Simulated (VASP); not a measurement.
VASP 6.6.1 run: CsI

INCAR

```
NELM = 56
ENCUT = 520
ISMEAR = -1
LWAVE = .FALSE.
LREAL = .FALSE.
NBANDS = 15
EDIFF = 1E-7
METAGGA = MS2
NSW = 0
PREC = Accurate
IBRION = -1
LCHARG = .FALSE.
ISIF = 2
NELECT = 17
SIGMA = 0.02
LASPH = .TRUE.
```

KPOINTS

```
KPOINTS created by Atomic Simulation Environment
0
Gamma
6 6 6
0 0 0
```

POSCAR

```
Cs I
 1.0000000000000000
     4.6081396953655354    0.0000000000000000   -0.0000000000000000
     0.0000000000000000    4.6081396953655354   -0.0000000000000000
    -0.0000000000000000   -0.0000000000000000    4.6081396953655354
 Cs  I
   1   1
Cartesian
  0.0000000000000000  0.0000000000000000 -0.0000000000000000
  2.3040698476827677  2.3040698476827677  2.3040698476827677
```

The recommended PBE PAW datasets give the neutral cell 16 valence electrons.

Command

```
mpirun -np 1 vasp_std
```

Problem. How does this run end, and what does it give?

Solution. It converged. Results: pressure 10.6 GPa.

OSZICAR

```
N       E                     dE             d eps       ncg     rms          rms(c)
DAV:   1     0.923440084515E+02    0.92344E+02   -0.61047E+03   600   0.866E+02
DAV:   2     0.976581557743E+01   -0.82578E+02   -0.77533E+02   867   0.148E+02
DAV:   3     0.308216047834E+01   -0.66837E+01   -0.66628E+01   810   0.462E+01
DAV:   4     0.302133700411E+01   -0.60823E-01   -0.60818E-01   693   0.539E+00
DAV:   5     0.302079124550E+01   -0.54576E-03   -0.54576E-03   824   0.503E-01    0.544E+00
DAV:   6     0.956148092988E+01    0.65407E+01   -0.17795E+00   600   0.151E+01    0.269E+00
DAV:   7     0.954443256199E+01   -0.17048E-01   -0.11546E-01   740   0.194E+00    0.647E-01
DAV:   8     0.954065117392E+01   -0.37814E-02   -0.80432E-03   649   0.550E-01    0.510E-01
DAV:   9     0.954035445810E+01   -0.29672E-03   -0.44270E-04   840   0.138E-01    0.358E-01
DAV:  10     0.953904402817E+01   -0.13104E-02   -0.16440E-03   621   0.340E-01    0.478E-02
DAV:  11     0.953889385941E+01   -0.15017E-03   -0.23539E-04   789   0.117E-01    0.938E-02
DAV:  12     0.953889918037E+01    0.53210E-05   -0.35157E-05   691   0.433E-02    0.345E-02
DAV:  13     0.953889655327E+01   -0.26271E-05   -0.40349E-06   726   0.130E-02    0.149E-02
DAV:  14     0.953889560104E+01   -0.95223E-06   -0.73216E-07   705   0.533E-03    0.761E-04
DAV:  15     0.953889557821E+01   -0.22828E-07   -0.37607E-08   531   0.111E-03
   1 F= 0.95388956E+01 E0= 0.95421537E+01  d E =-.651625E-02
```

The cell is charged and sits in a uniform background.

On sound settings PBE gives a gap of 3.79 eV on its mesh and a pressure of 0.4 GPa for the intended cell.

The VASP run behind this (2 atoms in its input) took 62 s of wall time on one MPI rank of Intel Xeon Platinum 8488C. The host was shared, so the time is rough.
